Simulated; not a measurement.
**Cost of a DFT run on Mo₂N**

```yaml
crystal:
  lattice:
    - [-2.1, 2.1, 3.92]
    - [2.1, -2.1, 3.92]
    - [2.1, 2.1, -3.92]
  atoms:
    - { symbol: Mo, position: [0.2610321921, 0.2610321921, 0.0] }
    - { symbol: Mo, position: [0.0110321921, 0.5110321921, 0.5] }
    - { symbol: Mo, position: [0.4889678079, 0.9889678079, 0.5] }
    - { symbol: Mo, position: [0.7389678079, 0.7389678079, 0.0] }
    - { symbol: "N", position: [0.0, 0.0, 0.0] }
    - { symbol: "N", position: [0.75, 0.25, 0.5] }
kpoints:
  mp_grid: { grid: [16, 16, 16] }
scf:
  occupations: { method: fermi_dirac, width: 0.05 }
hamiltonian:
  xc: pbe
  pseudopotentials: { kind: paw }
output:
  forces: true
  stress: true
  populations: true
  efg:
    quadrupole_moments_barn: { Mo: -0.022, "N": 0.02044 }
    contact_densities: true
relax:
  f_tol: 0.02
  max_steps: 60
```

```sh
dft run input.yaml --threads 1 --pin off --max-ram 3072MiB --backend cpu --events-out ev --progress --plain --runs-dir out
```

It runs on 1 thread of Intel Xeon 6975P-C (Granite Rapids) (x86_64; 16 cores open to the job, memory cap 3.0 GiB, no GPU), a shared host with a load of 0.8 a core.

**Question.** Estimate the wall time and the peak memory.

**Answer.** About 98 s of wall time (96 s of CPU time) and 1.1 GiB. The run holds 66 valence electrons in 40 bands, about 1329 plane waves a k-point and 349 irreducible k-points, and took 24 SCF iterations, over 4 ionic steps. Times on a shared host vary by tens of per cent.
